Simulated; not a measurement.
All numbers below come from DFT PBE, scalar-relativistic, plane waves, PAW. Settings: cutoff 420 eV, Γ-centred meshes spaced at most about 0.3 Å⁻¹, and about 0.25 Å⁻¹ or finer for metals (2π included), Gaussian smearing. No spin polarisation in the final relaxations.

Temperature and zero-point effects are left out.

Two relaxed structures of Sn₂TeO:

A.

```yaml
crystal:
  lattice:
    - [3.16562, 0.00000, 0.00000]
    - [0.00000, 3.16562, 0.00000]
    - [0.00000, 0.00000, 8.95917]
  atoms:
    - { symbol: Sn, position: [0.50000, 0.50000, 0.67408] }
    - { symbol: Sn, position: [0.50000, 0.50000, 0.32592] }
    - { symbol: Te, position: [0.00000, 0.00000, 0.00000] }
    - { symbol: O, position: [0.00000, 0.00000, 0.50000] }
```

B.

```yaml
crystal:
  lattice:
    - [2.03736, 1.17627, 6.56731]
    - [-2.03736, 1.17627, 6.56731]
    - [0.00000, -2.35254, 6.56731]
  atoms:
    - { symbol: Sn, position: [0.27143, 0.27143, 0.27143] }
    - { symbol: Sn, position: [0.72857, 0.72857, 0.72857] }
    - { symbol: Te, position: [0.50000, 0.50000, 0.50000] }
    - { symbol: O, position: [0.00000, 0.00000, 0.00000] }
```

Question: Which form is favoured at zero pressure, and by what margin per atom?

Answer: B is lower, by 290 meV/atom. A has space group P4/mmm (No. 123), 22.4 Å³/atom and no gap on its mesh; B has space group R-3m (No. 166), 23.6 Å³/atom and no gap. The shortest distance is 2.73 Å (Sn–O) in A and 2.65 Å (Sn–O) in B. In A, Sn is surrounded by 4 O at 2.73 Å, 5 Sn at 3.12–3.17 Å and 4 Te at 3.68 Å; Te is surrounded by 4 Te at 3.17 Å and 8 Sn at 3.68 Å; O is surrounded by 8 Sn at 2.73 Å and 4 O at 3.17 Å. In B, Sn is surrounded by 3 O at 2.65 Å, 3 Te at 3.13 Å and 3 Sn at 3.39 Å; Te has 6 Sn at 3.13 Å; around O lie 6 Sn at 2.65 Å. Both come from invented guesses.

No dispersion correction is applied, so the spacing and binding between layers, chains or molecules are poorly described (P4/mmm), and this can change margins and order among such cells. Spin–orbit coupling, which can matter for Te, is left out. The zero gap of R-3m may come from the functional, which often closes small gaps. Cells relaxed within their symmetry can be saddle points.

Of two of the runs behind this (PBE cell relaxation; inputs of 4 atoms), the shorter needed 2.7 min of wall time and the longer 5.6 min, on one thread of Arm Neoverse V1. Launch command: `dft run input.yaml --threads 1 --pin off --max-ram 2560MiB --backend cpu --events-out ev --progress --plain --runs-dir out`. The hosts were shared, and the program was a development build.
